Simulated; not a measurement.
These are results of DFT PBE, scalar-relativistic, plane waves, PAW, not measurements. All cells share a 420 eV cutoff and Γ-centred k meshes spaced at most about 0.3 Å⁻¹ (about 0.25 or finer for metals, 2π included). Cells run with spin keep no moment; the others have no spin polarisation.

All energies are static (0 K, no zero-point motion).

Question: Which of these relaxed structures of ZrTi₃C₂ is the lowest in energy?
1.

```xyz
6
Lattice="5.8041 0.0000 0.0000 -2.9020 5.0265 0.0000 0.0000 0.0000 2.9140" Properties=species:S:1:pos:R:3 pbc="T T T"
Zr    0.0000    0.0000    1.4570
Ti    2.9020    0.0000    1.4570
Ti   -1.4510    2.5132    1.4570
Ti    1.4510    2.5132    1.4570
C     0.0000    3.3510    0.0000
C     2.9020    1.6755    0.0000
```

2.

```xyz
6
Lattice="5.5117 0.0000 0.0000 -2.7558 4.7733 0.0000 0.0000 0.0000 3.0816" Properties=species:S:1:pos:R:3 pbc="T T T"
Zr    0.0000    0.0000    0.0000
Ti    2.7558    0.0000    1.5408
Ti    1.3779    2.3866    1.5408
Ti   -1.3779    2.3866    1.5408
C     0.0000    3.1822    0.0000
C     2.7558    1.5911    0.0000
```

3.

```xyz
6
Lattice="2.8407 -4.7547 0.0000 2.8407 4.7547 0.0000 0.0000 0.0000 3.1358" Properties=species:S:1:pos:R:3 pbc="T T T"
Zr    2.8407    0.0000    0.0000
Ti    2.8407    2.6152    0.0000
Ti    2.8407   -2.6152    0.0000
Ti    0.0000    0.0000    1.5679
C     1.4204    2.3773    1.5679
C     1.4204   -2.3773    1.5679
```

Answer: 2. The next of these, cell 1, lies 0.38 eV/atom higher. Forms: cell 2 P6/mmm; cell 1 P6/mmm; cell 3 Cmmm. Counting C atoms around Ti and Zr (those within 1.25 times the shortest such distance or 1.15 times the sum of covalent radii, 1.27 where that leaves under three; the shortest distance is added where it exceeds 1.18 times the sum of covalent radii): cell 2 has Zr 6 from 3.2 Å, Ti 4; cell 1 has Zr 12 from 3.7 Å, Ti 4; cell 3 has Zr 8 from 3.2 Å, Ti 4. All come from invented guesses. The lowest form computed isn't among them: it has space group P4/mmm (No. 123), 13.9 Å³/atom and lies 110 meV/atom below the best shown.

Cells relaxed within their symmetry can be saddle points. Some structure types and database cells were kept out of the candidates from the start, so a known form may be missing.
